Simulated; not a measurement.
Theory: DFT PBE, scalar-relativistic, plane waves, PAW. All cells share a 420 eV cutoff and Γ-centred k meshes spaced about 0.3 Å⁻¹ or finer (0.25 for metals, 2π included). No spin polarisation.

All energies are static (0 K, no zero-point motion).

Two forms of Si2Te4S were relaxed alike.

A. Space group P-3m1 (No. 164), trigonal, a = 3.854 Å, c = 14.297 Å. Around Si lie 3 Te at 2.72 Å and 3 Te at 2.89 Å; Te on its first site is surrounded by 3 Si at 2.72 Å; Te on its second site is surrounded by 3 Si at 2.89 Å and 3 S at 2.93 Å; S is surrounded by 6 Te at 2.93 Å.

B. Space group I4/m (No. 87), tetragonal, a = 7.776 Å, c = 6.783 Å. Si has 4 Te at 2.65 Å; Te has 2 Si at 2.65 Å and 1 S at 2.81 Å; S is surrounded by 4 Te at 2.81 Å.

Task: Which is lower in energy, and by how much?

Result: A is lower, by 8 meV/atom. A has space group P-3m1 (No. 164), 26.3 Å³/atom and no gap on its mesh; B has space group I4/m (No. 87), 29.3 Å³/atom and no gap. Counting Si or Te atoms around S (for each partner element, those within 1.25 times its shortest distance or 1.15 times the sum of covalent radii, where it is the nearest in units of that sum or under 1.3; the shortest distance is added where it is long for a bond), A has S 6 from 2.9 Å and B has S 4. Even the lower one lies +0.19 eV/atom against the reference forms of the elements (uncorrected), so neither is stable at this level. Both come from trial cells of a structure search, whose lowest cell (C2/m, 27.1 Å³/atom) lies 59 meV/atom below the lower of the two.

For metals, differences of a few meV/atom aren't resolved. Weakly bound directions are ill-defined at this level, which has no dispersion term (P-3m1), and this can change margins and order among such cells. Spin–orbit coupling, which can matter for Te, is left out. With atoms moved at random, A (by 59 meV/atom) fell into a lower structure. B had no clear such test and can be a saddle point. Some structure types and database cells were kept out of the candidates from the start, so a known form may be missing.

Cost: 3 of the runs behind this (PBE cell relaxation; inputs of 7 atoms) took 64 s to 4 min of wall time each, on one thread of Intel Xeon 6975P-C (Granite Rapids). Launch command: `dft run input.yaml --threads 1 --pin off --max-ram 2560MiB --backend cpu --events-out ev --progress --plain --runs-dir out`. The hosts were shared with other jobs. The program was a development build.
